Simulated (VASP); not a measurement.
# Nb(110)-c(2x2)-Br, hollow site: relaxation and electronic structure

Aim: model Nb(110)-c(2x2)-Br, hollow site by a slab and find how far its highest filled level lies below the vacuum.

Method: PBE with D3(BJ), spin-polarised, with small moments to start from; plane waves and PAW (Nb_pv, Br), in VASP 6.6.1.

### 1. Starting point

The cell holds 9 atoms: 8 Nb and 1 Br. Its edges and angles: a = 4.667 Å, b = 3.300 Å, c = 26.423 Å, α = 90.0°, β = 90.0°, γ = 90.0°. Vacuum lies along c.

Structure file:

```xyz
9
Lattice="4.6669 0.0000 0.0000 0.0000 3.3000 0.0000 0.0000 0.0000 26.4233" Properties=species:S:1:pos:R:3
Nb    0.0000    0.0000    8.5000
Nb    2.3335    1.6500    8.5000
Nb    0.0000    1.6500   10.8335
Nb    2.3335    0.0000   10.8335
Nb    0.0000    0.0000   13.1669
Nb    2.3335    1.6500   13.1669
Nb    0.0000    1.6500   15.5004
Nb    2.3335    0.0000   15.5004
Br    3.9202    0.0000   17.9233
```

### 2. Surface relaxation

All atoms relax at the fixed cell.

INCAR

```
SYSTEM = Nb8Br
PREC = Normal
ENCUT = 300
EDIFF = 1E-05
NELM = 120
ISMEAR = -1
SIGMA = 0.1
LREAL = .FALSE.
ALGO = Fast
GGA = PE
IVDW = 12
NBANDS = 67
ISPIN = 2
MAGMOM = 0.6 0.6 0.6 0.6 0.6 0.6 0.6 0.6 0.6
LASPH = .TRUE.
LMAXMIX = 4
LORBIT = 11
LWAVE = .FALSE.
LCHARG = .FALSE.
KPAR = 4
IBRION = 2
NSW = 40
ISIF = 2
EDIFFG = -0.03
POTIM = 0.4
MAXMIX = 40
IDIPOL = 3
LDIPOL = .TRUE.
DIPOL = 0.5 0.5 0.479
```

POSCAR

```
Nb8Br
1.0
    4.6669047558      0.0000000000      0.0000000000
    0.0000000000      3.3000000000      0.0000000000
    0.0000000000      0.0000000000     26.4232595255
Nb Br
8 1
Direct
    0.0000000000      0.0000000000      0.3216862776
    0.5000000000      0.5000000000      0.3216862776
    0.0000000000      0.5000000000      0.4099968199
    0.5000000000      0.0000000000      0.4099968199
    0.0000000000      0.0000000000      0.4983073622
    0.5000000000      0.5000000000      0.4983073622
    0.0000000000      0.5000000000      0.5866179045
    0.5000000000      0.0000000000      0.5866179045
    0.8400000000      0.0000000000      0.6783137224
```

KPOINTS

```
Automatic mesh
0
Gamma
6 8 1
0 0 0
```

Potentials, in the order of the species: Nb_pv and Br (PBE family, release 64).

Launch:

```bash
$ mpirun -np 4 vasp_std
```

What it wrote:

```text
[banner, memory and clock lines left out]
running    4 mpi-ranks, on    1 nodes
 distrk:  each k-point on    1 cores,    4 groups
 distr:  one band on    1 cores,    1 groups

 POSCAR found type information on POSCAR NbBr
 POSCAR found :  2 types and       9 ions
 LDA part: xc-table for (Slater+PW92), standard interpolation
 POSCAR, INCAR and KPOINTS ok, starting setup
 FFT: planning ... GRIDC
 FFT: planning ... GRID_SOFT
 FFT: planning ... GRID
 WAVECAR not read
 entering main loop
       N       E                     dE             d eps       ncg     rms          rms(c)
DAV:   1     0.831286044969E+03    0.83129E+03   -0.38602E+04  6600   0.871E+02
DAV:   2    -0.258365617035E+02   -0.85712E+03   -0.82265E+03  6450   0.499E+02
DAV:   3    -0.846626651726E+02   -0.58826E+02   -0.54956E+02  7856   0.113E+02
DAV:   4    -0.880014253645E+02   -0.33388E+01   -0.32073E+01  8128   0.293E+01
DAV:   5    -0.881611898573E+02   -0.15976E+00   -0.15800E+00  8704   0.611E+00    0.486E+01
RMM:   6    -0.985203658114E+02   -0.10359E+02   -0.36789E+01  6565   0.205E+01    0.230E+01
RMM:   7    -0.152907419044E+03   -0.54387E+02   -0.35205E+01  6816   0.290E+01    0.291E+01
RMM:   8    -0.188085217780E+03   -0.35178E+02   -0.47820E+01  7022   0.325E+01    0.386E+01
RMM:   9    -0.910774539434E+02    0.97008E+02   -0.10179E+01  5878   0.204E+01    0.180E+01
RMM:  10    -0.823320155020E+02    0.87454E+01   -0.36967E+00  6408   0.766E+00    0.124E+01
RMM:  11    -0.802775209963E+02    0.20545E+01   -0.14074E+00  6542   0.463E+00    0.811E+00
RMM:  12    -0.800282594612E+02    0.24926E+00   -0.63677E-01  6721   0.258E+00    0.620E+00
RMM:  13    -0.799139828611E+02    0.11428E+00   -0.51057E-01  6947   0.213E+00    0.435E+00
RMM:  14    -0.798361273991E+02    0.77855E-01   -0.41215E-01  6947   0.200E+00    0.214E+00
RMM:  15    -0.798730768040E+02   -0.36949E-01   -0.25626E-01  6952   0.162E+00    0.150E+00
RMM:  16    -0.799189065014E+02   -0.45830E-01   -0.13203E-01  6943   0.110E+00    0.165E+00
RMM:  17    -0.800097566903E+02   -0.90850E-01   -0.71853E-02  7201   0.789E-01    0.160E+00
RMM:  18    -0.801078739422E+02   -0.98117E-01   -0.42477E-02  6815   0.604E-01    0.119E+00
RMM:  19    -0.801995159968E+02   -0.91642E-01   -0.40330E-02  6855   0.541E-01    0.945E-01
RMM:  20    -0.802917137357E+02   -0.92198E-01   -0.30223E-02  6824   0.472E-01    0.736E-01
RMM:  21    -0.803997194112E+02   -0.10801E+00   -0.73845E-02  7159   0.584E-01    0.455E-01
RMM:  22    -0.804328970418E+02   -0.33178E-01   -0.39250E-02  6912   0.396E-01    0.323E-01
RMM:  23    -0.804478920794E+02   -0.14995E-01   -0.12181E-02  6884   0.245E-01    0.223E-01
RMM:  24    -0.804668484451E+02   -0.18956E-01   -0.67685E-03  6917   0.186E-01    0.192E-01
RMM:  25    -0.805051710366E+02   -0.38323E-01   -0.10223E-02  6971   0.189E-01    0.150E-01
RMM:  26    -0.805284689916E+02   -0.23298E-01   -0.46081E-03  6922   0.114E-01    0.132E-01
RMM:  27    -0.805867568534E+02   -0.58288E-01   -0.71537E-03  6851   0.133E-01    0.955E-02
RMM:  28    -0.806205419685E+02   -0.33785E-01   -0.42183E-03  6514   0.909E-02    0.697E-02
RMM:  29    -0.806550915727E+02   -0.34550E-01   -0.26597E-03  6714   0.844E-02    0.706E-02
RMM:  30    -0.806842579022E+02   -0.29166E-01   -0.24701E-03  5628   0.665E-02    0.597E-02
[...]
RMM:  35    -0.806968728423E+02    0.12698E-03   -0.27287E-05  4071   0.213E-02    0.864E-03
RMM:  36    -0.806969276458E+02   -0.54804E-04   -0.12022E-05  3742   0.138E-02    0.673E-03
RMM:  37    -0.806970993609E+02   -0.17172E-03   -0.10671E-05  3664   0.117E-02    0.613E-03
RMM:  38    -0.806972535087E+02   -0.15415E-03   -0.74824E-06  3481   0.121E-02    0.595E-03
RMM:  39    -0.806973572973E+02   -0.10379E-03   -0.54472E-06  3310   0.101E-02    0.460E-03
RMM:  40    -0.806974906957E+02   -0.13340E-03   -0.53674E-06  3042   0.944E-03    0.533E-03
RMM:  41    -0.806976231230E+02   -0.13243E-03   -0.56425E-06  3154   0.915E-03    0.334E-03
RMM:  42    -0.806977011282E+02   -0.78005E-04   -0.45528E-06  2975   0.872E-03    0.345E-03
RMM:  43    -0.806977440361E+02   -0.42908E-04   -0.32234E-06  2801   0.797E-03    0.246E-03
RMM:  44    -0.806977595827E+02   -0.15547E-04   -0.20358E-06  2690   0.682E-03    0.177E-03
RMM:  45    -0.806977720610E+02   -0.12478E-04   -0.16403E-06  2626   0.616E-03    0.156E-03
RMM:  46    -0.806977792691E+02   -0.72082E-05   -0.13590E-06  2572   0.547E-03
   1 F= -.85464403E+02 E0= -.85292179E+02  d E =-.854644E+02  mag=    -0.0001
 curvature:   0.00 expect dE= 0.000E+00 dE for cont linesearch  0.000E+00
 trial: gam= 0.00000 g(F)=  0.181E+00 g(S)=  0.000E+00 ort = 0.000E+00 (trialstep = 0.100E+01)
 search vector abs. value=  0.181E+00
 bond charge predicted
       N       E                     dE             d eps       ncg     rms          rms(c)
DAV:   1    -0.806456360807E+02    0.52136E-01   -0.14340E+01  6946   0.238E+01    0.201E+00
RMM:   2    -0.807851179334E+02   -0.13948E+00   -0.18682E+00  6956   0.721E+00    0.131E+00
RMM:   3    -0.808437706823E+02   -0.58653E-01   -0.46195E-01  7298   0.324E+00    0.651E-01
RMM:   4    -0.808532884600E+02   -0.95178E-02   -0.53857E-02  7044   0.117E+00    0.581E-01
RMM:   5    -0.808541782537E+02   -0.88979E-03   -0.98316E-03  7239   0.431E-01    0.486E-01
RMM:   6    -0.808532799737E+02    0.89828E-03   -0.45293E-03  6972   0.268E-01    0.310E-01
RMM:   7    -0.808541804971E+02   -0.90052E-03   -0.18765E-03  6615   0.158E-01    0.181E-01
RMM:   8    -0.808543840279E+02   -0.20353E-03   -0.42080E-04  6673   0.105E-01    0.143E-01
RMM:   9    -0.808545681167E+02   -0.18409E-03   -0.22136E-04  5999   0.584E-02    0.945E-02
RMM:  10    -0.808546017976E+02   -0.33681E-04   -0.13528E-04  5548   0.449E-02    0.637E-02
RMM:  11    -0.808547935346E+02   -0.19174E-03   -0.70880E-05  4776   0.326E-02    0.401E-02
RMM:  12    -0.808547644894E+02    0.29045E-04   -0.20558E-05  3971   0.235E-02    0.319E-02
RMM:  13    -0.808547997203E+02   -0.35231E-04   -0.88708E-06  3675   0.143E-02    0.230E-02
RMM:  14    -0.808548101381E+02   -0.10418E-04   -0.45485E-06  3537   0.121E-02    0.206E-02
RMM:  15    -0.808548079560E+02    0.21820E-05   -0.29952E-06  3421   0.938E-03
   2 F= -.85626667E+02 E0= -.85456472E+02  d E =-.162264E+00  mag=     0.0007
[... from here on, the cycles between the ionic steps are left out ...]
   3 F= -.85807253E+02 E0= -.85642350E+02  d E =-.342850E+00  mag=    -0.0132
   4 F= -.85836274E+02 E0= -.85672136E+02  d E =-.290209E-01  mag=    -0.0012
   5 F= -.85856623E+02 E0= -.85694210E+02  d E =-.493704E-01  mag=     0.0062
   6 F= -.85857554E+02 E0= -.85695718E+02  d E =-.503011E-01  mag=     0.0033
   7 F= -.85882919E+02 E0= -.85721510E+02  d E =-.253650E-01  mag=    -0.0008
   8 F= -.85889161E+02 E0= -.85728612E+02  d E =-.316074E-01  mag=    -0.0006
   9 F= -.85899208E+02 E0= -.85738623E+02  d E =-.100468E-01  mag=    -0.0033
  10 F= -.85899785E+02 E0= -.85739238E+02  d E =-.106233E-01  mag=    -0.0060
  11 F= -.85902554E+02 E0= -.85742651E+02  d E =-.276968E-02  mag=    -0.0000
  12 F= -.85902559E+02 E0= -.85742638E+02  d E =-.277383E-02  mag=     0.0000
  13 F= -.85903114E+02 E0= -.85743271E+02  d E =-.555406E-03  mag=    -0.0009
  14 F= -.85903199E+02 E0= -.85743459E+02  d E =-.640834E-03  mag=    -0.0053
  15 F= -.85903644E+02 E0= -.85743854E+02  d E =-.444983E-03  mag=    -0.0014
  16 F= -.85904419E+02 E0= -.85744493E+02  d E =-.121983E-02  mag=    -0.0008
  17 F= -.85904770E+02 E0= -.85744649E+02  d E =-.157085E-02  mag=    -0.0019
  18 F= -.85904875E+02 E0= -.85744790E+02  d E =-.167526E-02  mag=     0.0000
  19 F= -.85905258E+02 E0= -.85745133E+02  d E =-.383320E-03  mag=     0.0013
  20 F= -.85905498E+02 E0= -.85745347E+02  d E =-.623553E-03  mag=     0.0010
 curvature:  -4.24 expect dE=-0.443E-03 dE for cont linesearch -0.245E-06
 trial: gam= 0.13577 g(F)=  0.105E-03 g(S)=  0.000E+00 ort = 0.893E-05 (trialstep = 0.189E+01)
 search vector abs. value=  0.132E-03
 bond charge predicted
       N       E                     dE             d eps       ncg     rms          rms(c)
DAV:   1    -0.810232502394E+02    0.11208E-03   -0.51313E-02  6394   0.175E+00    0.100E-01
RMM:   2    -0.810239676920E+02   -0.71745E-03   -0.85183E-03  7084   0.458E-01    0.775E-02
RMM:   3    -0.810239803379E+02   -0.12646E-04   -0.16894E-03  7301   0.198E-01    0.430E-02
RMM:   4    -0.810241008865E+02   -0.12055E-03   -0.10735E-04  5814   0.759E-02    0.364E-02
RMM:   5    -0.810241680175E+02   -0.67131E-04   -0.43347E-05  4317   0.336E-02    0.282E-02
RMM:   6    -0.810241728414E+02   -0.48239E-05   -0.13391E-05  3453   0.298E-02
  21 F= -.85905630E+02 E0= -.85745443E+02  d E =-.132087E-03  mag=    -0.0043
 trial-energy change:   -0.000132  1 .order   -0.000142   -0.000200   -0.000084
 step:   3.2520(harm=  3.2520)  dis= 0.00410  next Energy=   -85.905670 (dE=-0.172E-03)
 reached required accuracy - stopping structural energy minimisation
```

The job ended after 14 min (4 MPI ranks of Intel Xeon 6975P-C (Granite Rapids), shared host; peak memory 1.8 GiB).

Lines that name or quote the potential files are left out of all logs, and their timing lines are given in words.

From OUTCAR (step 2):

```text
ion  position               nearest neighbor table
   1  0.000  0.000  0.322-   2 2.86   2 2.86   2 2.86   2 2.86   3 2.86   3 2.86   4 3.30   4 3.30

  LATTYP: Found a simple orthorhombic cell.
 ALAT       =     3.3000000000
 B/A-ratio  =     1.4142135624
 C/A-ratio  =     8.0070483411

 Subroutine GETGRP returns: Found  2 space group operations
 (whereof  2 operations were pure point group operations)

The static configuration has the point symmetry C_1h.

 Found     20 irreducible k-points:

   k-points           NKPTS =     20   k-points in BZ     NKDIM =     20   number of bands    NBANDS=     67

   dimension x,y,z NGX =    20 NGY =   14 NGZ =  112
   dimension x,y,z NGXF=    40 NGYF=   28 NGZF=  224

   ENCUT  =  300.0 eV  22.05 Ry    4.70 a.u.   6.59  4.66 37.32*2*pi/ulx,y,z

   NELECT =      95.0000    total number of electrons

 k-points in reciprocal lattice and weights: Automatic mesh
   0.00000000  0.00000000  0.00000000       0.021
   0.16666667  0.00000000  0.00000000       0.042
   0.33333333  0.00000000  0.00000000       0.042
   0.50000000  0.00000000  0.00000000       0.021
   0.00000000  0.12500000  0.00000000       0.042
   0.16666667  0.12500000  0.00000000       0.083
   0.33333333  0.12500000  0.00000000       0.083
   0.50000000  0.12500000  0.00000000       0.042
   0.00000000  0.25000000  0.00000000       0.042
[...]
0.33333333  0.50000000  0.00000000       0.042
   0.50000000  0.50000000  0.00000000       0.021

 Edisp (eV)   -4.88214

 dipolmoment           0.000000      0.000000     -0.051676 electrons x Angstroem

 average (electrostatic) potential at core
       1 -40.6304       2 -40.6405       3 -40.2963       4 -40.3422       5 -40.3458
       6 -40.2638       7 -40.8699       8 -40.7275       9 -67.6277

 E-fermi :  -0.3125

 spin component 1
 k-point     1 :       0.0000    0.0000    0.0000
  band No.  band energies     occupation
    ...
     41      -1.6120      1.00000
     42      -0.9532      0.99835
     43      -0.9148      0.99758
     44      -0.6752      0.97410
     45      -0.3576      0.61088
     46      -0.2228      0.28982
     47      -0.1932      0.23274
     48      -0.0385      0.06067
     49       0.2134      0.00518
     50       0.6690      0.00005
    ...

 k-point     2 :       0.1667    0.0000    0.0000
  band No.  band energies     occupation
    ...
     40      -1.5995      1.00000
     41      -1.3762      0.99998
     42      -0.9972      0.99894
     43      -0.6663      0.97177
     44      -0.6502      0.96699
     45      -0.3004      0.46985
     46      -0.2716      0.39921
     47      -0.0972      0.10410
     48       0.0585      0.02389
     49       0.1006      0.01582
    ...

 k-point     3 :       0.3333    0.0000    0.0000
  band No.  band energies     occupation
    ...
     41      -1.0701      0.99949
     42      -0.9011      0.99723
     43      -0.6866      0.97684
     44      -0.6259      0.95828
     45      -0.4550      0.80622
     46      -0.2647      0.38280
     47      -0.1651      0.18644
     48      -0.1147      0.12159
     49       0.1704      0.00793
     50       0.2864      0.00250
    ...

 k-point     4 :       0.5000    0.0000    0.0000
  band No.  band energies     occupation
    ...
     40      -1.4544      0.99999
     41      -1.0050      0.99902
     42      -0.9536      0.99836
     43      -0.8762      0.99645
     44      -0.8107      0.99319
     45      -0.1507      0.16560
     46      -0.1208      0.12831
     47      -0.0216      0.05172
     48       0.0701      0.02134
     49       0.1378      0.01096
    ...

 k-point     5 :       0.0000    0.1250    0.0000
  band No.  band energies     occupation
    ...
     42      -1.0343      0.99927
     43      -0.9921      0.99888
     44      -0.8631      0.99596
     45      -0.7292      0.98474
     46      -0.5035      0.87109
     47      -0.2806      0.42107
     48      -0.0943      0.10139
     49       0.3626      0.00117
     50       0.5682      0.00015
     51       0.7518      0.00002
    ...

 k-point     6 :       0.1667    0.1250    0.0000
  band No.  band energies     occupation
    ...
     43      -0.9048      0.99733
     44      -0.7862      0.99131
     45      -0.6453      0.96540
     46      -0.4717      0.83103
     47      -0.4357      0.77420
     48       0.1072      0.01483
     49       0.3242      0.00171
     50       0.4439      0.00052
     51       0.6196      0.00009
     52       0.8925      0.00001
    ...

 Edisp (eV)   -4.88146

  Total      -6.69849    -2.69428    -0.55321     0.00000     0.00000     0.16093
  in kB     -26.37291   -10.60776    -2.17807     0.00000     0.00000     0.63361
  external pressure =      -13.05 kB  Pullay stress =        0.00 kB

  energy-cutoff  :      300.00
  volume of cell :      406.94
      direct lattice vectors                 reciprocal lattice vectors
     4.666904756  0.000000000  0.000000000     0.214274782  0.000000000  0.000000000
     0.000000000  3.300000000  0.000000000     0.000000000  0.303030303  0.000000000
     0.000000000  0.000000000 26.423259526     0.000000000  0.000000000  0.037845444

 POSITION                                       TOTAL-FORCE (eV/Angst)
 -----------------------------------------------------------------------------------
      4.65419      0.00000      8.63777        -0.010081      0.000000     -0.011576
      2.32544      1.65000      8.63098        -0.003895      0.000000     -0.005183
      4.64746      1.65000     10.86859        -0.003420      0.000000     -0.003111
      2.31310      0.00000     10.88717        -0.004563      0.000000     -0.005567
      4.63893      0.00000     13.17281         0.004268      0.000000      0.000869
      2.30152      1.65000     13.21384         0.001719      0.000000      0.001011
      0.01214      1.65000     15.50533         0.010184      0.000000      0.003974
      2.26530      0.00000     15.45526         0.004551      0.000000      0.010725
      4.09663      0.00000     17.55296         0.001237      0.000000      0.008858
 -----------------------------------------------------------------------------------
    total drift:                                0.010129      0.000000     -0.004942

  FREE ENERGIE OF THE ION-ELECTRON SYSTEM (eV)
  ---------------------------------------------------
  free  energy   TOTEN  =       -85.9056302665 eV

  energy  without entropy=      -85.5852563387  energy(sigma->0) =      -85.74544330

 reached required accuracy - stopping structural energy minimisation

 vacuum level on the upper side and lower side of the slab         3.597         3.998

 total charge
# of ion       s       p       d       tot
------------------------------------------
    1        0.419   6.197   3.118   9.734
    2        0.419   6.196   3.107   9.722
    3        0.437   6.324   3.153   9.913
    4        0.434   6.328   3.125   9.887
    5        0.427   6.331   3.099   9.857
    6        0.427   6.324   3.140   9.891
    7        0.383   6.277   3.136   9.796
    8        0.401   6.234   3.135   9.770
    9        1.615   3.225   0.039   4.878
--------------------------------------------------
tot          4.963  53.434  25.052  83.449

 magnetization (x)
# of ion       s       p       d       tot
------------------------------------------
    1       -0.000  -0.000  -0.000  -0.000
    2       -0.000  -0.000  -0.000  -0.000
    3       -0.000  -0.000  -0.000  -0.000
    4       -0.000  -0.000  -0.000  -0.000
    5       -0.000  -0.000  -0.000  -0.000
    6       -0.000  -0.000  -0.000  -0.000
    7       -0.000  -0.000  -0.000  -0.000
    8       -0.000  -0.000  -0.000  -0.000
    9        0.000   0.000  -0.000   0.000
--------------------------------------------------
tot         -0.000  -0.000  -0.001  -0.001

[... 6 further parts left out ...]
```

CONTCAR:

```
Nb8Br
   1.00000000000000
     4.6669047558000001    0.0000000000000000    0.0000000000000000
     0.0000000000000000    3.2999999999999998    0.0000000000000000
     0.0000000000000000    0.0000000000000000   26.4232595255000007
  Nb              Br
     8     1
Direct
     0.9972763064499067    0.0000000000000000    0.3269001500201559
     0.4982835646955046    0.5000000000000000    0.3266432934629289
     0.9958341244288623    0.5000000000000000    0.4113264956148500
     0.4956387347155418    0.0000000000000000    0.4120296722190563
     0.9940057694472668    0.0000000000000000    0.4985306901004050
     0.4931583655300825    0.5000000000000000    0.5000835133902167
     0.0026019237597581    0.5000000000000000    0.5868059192489101
     0.4853969113039120    0.0000000000000000    0.5849110434154211
     0.8778042996691691    0.0000000000000000    0.6642996733280696
```

The run keeps the 2 symmetry operations of its start, so it cannot find a distortion of lower symmetry.

(Continued in part 2 of 4.)

[Lines on the potential files, build, host, timing and source positions are cut from VASP's logs without a mark.]

[Logs are printed without paths, hosts, clocks, repeated set-up lines and the standing remarks that a program may print on its own settings, such as how far it seeks lower states.]

[Hosts, paths, dates, database ids (printed as entryN), source tags and the programs' standing remarks are cut or masked in the printed files.]

[In band tables of VASP the shares of atoms and orbitals are scaled to a sum of 1 inside the atoms' spheres.]

[Runs that stopped without an error message from VASP are left out.]
